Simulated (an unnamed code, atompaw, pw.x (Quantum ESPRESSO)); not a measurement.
## Equation-of-state test of one PAW (atompaw) potential (Al)

* Element: Al
* Generator: atompaw 4.2.0.5
* Type: PAW
* Functional: PBEsol
* Relativity: scalar-relativistic
* Frozen core: [Ne]
* Valence charge: 3
* Reference configuration: 3s1 3p2
* Partial waves: 3s (bound): rc 2.70 bohr; 3s channel at 0.3 Ry: rc 2.70 bohr; 3p (bound): rc 2.70 bohr; 3p channel at 0.9 Ry: rc 2.70 bohr; 3d channel at -0.2 Ry: rc 2.60 bohr
* Local potential: troulliermartins scheme with l = 3 at -0.5 Ry, radius 2.30 bohr
* Core correction: smooth core density matched at 2.20 bohr
* Augmentation charge: sinc compensation charge, radius 2.30 bohr; PAW radius 2.70 bohr; waves and projectors: custom polynom2 7 10 vanderbiltortho

Atomic tests: cutoffs needed: 8 Ry and 21 Ry (the cutoffs (Ry, on a coarse ladder) from which the occupation-weighted sum of valence levels, in a spherical-Bessel basis at the reference potential, stays within 10 and 1 mRy of its value at 400 Ry); ghost test: no extra level below or beside the all-electron valence levels (s, p, d, f tested) (spherical-Bessel basis up to 400 Ry, 20 bohr box); lowest eigenvalue of the overlap operator: 0.87 (s channel).

Crystal test: fcc Al in pw.x 7.5, no spin, 14³ k-points, Fermi–Dirac smearing 0.01 Ry, cutoffs 40/400 Ry. The lattice is a test structure that the element need not adopt, and mesh and smearing are coarse.

pw.x input:

```
&control
  calculation='scf', prefix='x', pseudo_dir='./', outdir='./tmp', tstress=.true., disk_io='low'
/
&system
  ibrav=0, nat=1, ntyp=1, ecutwfc=40, ecutrho=400, nbnd=8,
  occupations='smearing', smearing='fd', degauss=0.01
/
&electrons
  conv_thr=1e-09, mixing_beta=0.4, electron_maxstep=70
/
ATOMIC_SPECIES
Al 1.0 Al.UPF
CELL_PARAMETERS angstrom
  0.00000000 2.00858807 2.00858807
  2.00858807 0.00000000 2.00858807
  2.00858807 2.00858807 0.00000000
ATOMIC_POSITIONS crystal
Al 0.0000 0.0000 0.0000
K_POINTS automatic
14 14 14 0 0 0
```

```bash
pw.x < Al.scf.in > Al.scf.out
```

Problem. How does the run end?

Solution. It converges; the pressure is 0.65 GPa against -0.16 GPa from all-electron LAPW.  The log shows:

```
     kinetic-energy cutoff     =      40.0000  Ry
     charge density cutoff     =     400.0000  Ry
     scf convergence threshold =      1.0E-09
     Exchange-correlation= SLA PW PSX PSC
     number of k points=   104  Fermi-Dirac smearing, width (Ry)=  0.0100
     iteration #  1     ecut=    40.00 Ry     beta= 0.40
     c_bands:  2 eigenvalues not converged
     c_bands:  1 eigenvalues not converged
     total energy              =     -38.52695266 Ry
     estimated scf accuracy    <       0.00189585 Ry
     iteration #  2     ecut=    40.00 Ry     beta= 0.40
     total energy              =     -38.52739691 Ry
     estimated scf accuracy    <       0.00059819 Ry
     iteration #  3     ecut=    40.00 Ry     beta= 0.40
     total energy              =     -38.52750867 Ry
     estimated scf accuracy    <       0.00000659 Ry
     iteration #  4     ecut=    40.00 Ry     beta= 0.40
     c_bands:  1 eigenvalues not converged
     c_bands:  1 eigenvalues not converged
     [... 7 repeated lines left out ...]
     total energy              =     -38.52751644 Ry
     estimated scf accuracy    <       0.00000397 Ry
     [... 3 iterations left out ...]
     iteration #  8     ecut=    40.00 Ry     beta= 0.40
     total energy              =     -38.52751669 Ry
     estimated scf accuracy    <          1.3E-09 Ry
     iteration #  9     ecut=    40.00 Ry     beta= 0.40
     total energy              =     -38.52751669 Ry
     estimated scf accuracy    <          1.3E-09 Ry
     iteration # 10     ecut=    40.00 Ry     beta= 0.40
     total energy              =     -38.52751670 Ry
     estimated scf accuracy    <          1.2E-09 Ry
     iteration # 11     ecut=    40.00 Ry     beta= 0.40
     the Fermi energy is     7.9156 ev
!    total energy              =     -38.52751670 Ry
     estimated scf accuracy    <          7.4E-10 Ry
     smearing contrib. (-TS)   =      -0.00202962 Ry
     convergence has been achieved in  11 iterations
          total   stress  (Ry/bohr**3)                   (kbar)     P=        6.45
```

Time and hardware: one of the runs behind this, made with atompaw, took 2.8 s of wall time on one thread (processor not recorded). Command: `atompaw < Al.input > Al.log`.
